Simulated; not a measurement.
Equation of state of bismuth, diamond

Computed with an electronic-structure code, DFT, RPBE, plane waves (420 eV) with PAW, scalar-relativistic. (PAW data from PBE, frozen cores regenerated.)

The cell is scaled uniformly from the relaxed one, with fractional coordinates and shape fixed. Energies are extrapolated to zero smearing, pressures are those at the given smearing. Magnetic state: spin not included.

```tsv
V (Å³/atom)	E − E₀ (meV/atom)	P (GPa)
44.230	75.0	4.38
46.241	31.1	2.60
48.251	7.4	1.16
50.262	0.0	0.00
52.272	5.8	-0.93
54.283	22.2	-1.69
56.293	47.1	-2.29
```

(1) Fit a third-order Birch-Murnaghan equation.

## Answers

(1) V₀ = 50.31 Å³/atom, B₀ = 26 GPa, B₀′ = 4.3.

Timing: 7 timed runs behind this (RPBE equation of state; inputs of 2 atoms) took 1.5 to 2.8 s of wall time each (median 1.7 s), on 2 threads (processor not recorded). The program was a development build.
